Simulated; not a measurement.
All numbers below come from DFT PBE, scalar-relativistic, plane waves, PAW. Settings: cutoff 420 eV, Γ-centred meshes spaced at most about 0.3 Å⁻¹, and about 0.25 Å⁻¹ or finer for metals (2π included), Gaussian smearing. No spin polarisation.

All energies are static (0 K, no zero-point motion).

Two relaxed structures of Cd₂Cu₂O:

A.

```
Cd Cu O
1.0
     3.43891    0.00000    0.00000
     0.00000    3.43891    0.00000
     0.00000    0.00000    6.50494
Cd Cu O
2 2 1
Direct
  0.50000 0.50000 0.00000
  0.50000 0.50000 0.50000
  0.00000 0.00000 0.69103
  0.00000 0.00000 0.30897
  0.00000 0.00000 0.00000
```

B.

```
Cd Cu O
1.0
     0.00000    4.39229    4.39229
     4.39229    0.00000    4.39229
     4.39229    4.39229    0.00000
Cd Cu O
4 4 2
Direct
  0.62500 0.12500 0.62500
  0.12500 0.62500 0.62500
  0.62500 0.62500 0.62500
  0.62500 0.62500 0.12500
  0.12500 0.62500 0.12500
  0.12500 0.12500 0.12500
  0.12500 0.12500 0.62500
  0.62500 0.12500 0.12500
  0.25000 0.25000 0.25000
  0.00000 0.00000 0.00000
```

Question: Which would you expect to be lower, and how large is the difference?

Answer: B is lower, by 13 meV/atom. A has space group P4/mmm (No. 123), 15.4 Å³/atom and no gap on its mesh; B has space group Fd-3m (No. 227), 16.9 Å³/atom and no gap. Counting Cd or Cu atoms around O (for each partner element, those within 1.25 times its shortest distance or 1.15 times the sum of covalent radii, where it is the nearest in units of that sum or under 1.3; a plus sign parts groups by distance over the sum of covalent radii), A has O 2+4 and B has O 4. The lower one is the more open, so pressure narrows the difference. In A, around Cd on its first site lie 4 O at 2.43 Å; Cu is surrounded by 1 O at 2.01 Å, 1 Cu at 2.49 Å and 4 Cd at 2.73 Å; O is surrounded by 2 Cu at 2.01 Å and 4 Cd at 2.43 Å; 1 more site not described. In B, Cd is surrounded by 6 Cd at 3.11 Å and 6 Cu at 3.11 Å; Cu has 2 O at 1.90 Å, 6 Cd at 3.11 Å and 6 Cu at 3.11 Å; O has 4 Cu at 1.90 Å. Both come from invented guesses. The lowest form computed isn't among them: it has space group P-3m1 (No. 164), 15.2 Å³/atom and lies 5 meV/atom below the best shown.

The k mesh leaves some 4 meV/atom of noise in the energy of each metallic cell. A magnetic state wasn't ruled out in cells without spin, among them P4/mmm, Fd-3m. No Hubbard U is applied to the 3d shell of Cu. Cells relaxed within their symmetry can be saddle points. Some candidate types were left out of the draw beforehand, so a known form may be missing.
